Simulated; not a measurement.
AlIr from its elements: all-electron against pseudopotential results

```
CELL_PARAMETERS angstrom
3.01572 0.00000 0.00000
0.00000 3.01572 0.00000
0.00000 0.00000 3.01572
ATOMIC_POSITIONS crystal
Al 0.00000 0.00000 0.00000
Ir 0.50000 0.50000 0.50000
```

The cell comes from a relaxation on PAW files under the same functional, begun from a database entry that needn't be the ground state.

All numbers are PBE results (scalar-relativistic) from the program, with a Γ-centred 14×14×14 k mesh, Fermi–Dirac smearing of 0.05 eV, no spin polarisation. Methods: LAPW: all electrons, basis error target 0.5 meV/atom; PAW: frozen-core files, cutoff 420 eV.

The elements are taken as Al fcc, Ir fcc, each relaxed on PAW files under the same functional and computed by the same method as the compound; zero-point and thermal terms are left out.

Spin–orbit coupling is left out, which matters for the heavy atoms.

(1) Give the formation energy by each method, with the residual pressure at this cell and the LAPW gap.

(2) Give the LAPW value for one formula unit in kJ/mol.

## Answers

(1) 

```tsv
method	ΔE(formation) (eV/atom)	P at this cell (GPa)	gap (eV)
LAPW	-0.925	-0.02	0.00
PAW	-0.925	0.00	–
```

(2) -0.925 eV/atom × 2 atoms × 96.485 kJ/(mol·eV) = -178.5 kJ/mol, at zero temperature and without zero-point motion.

Of two timed runs behind this (inputs of 2 atoms), the shorter took 5.6 s of wall time and the longer 44 s, on one thread of Arm Neoverse V1. Launch command: `dft run input.yaml --threads 1 --pin off --max-ram 2048MiB --backend cpu --events-out ev --progress --plain --runs-dir out`. The hosts were shared, so the times are rough. The program was a development build.
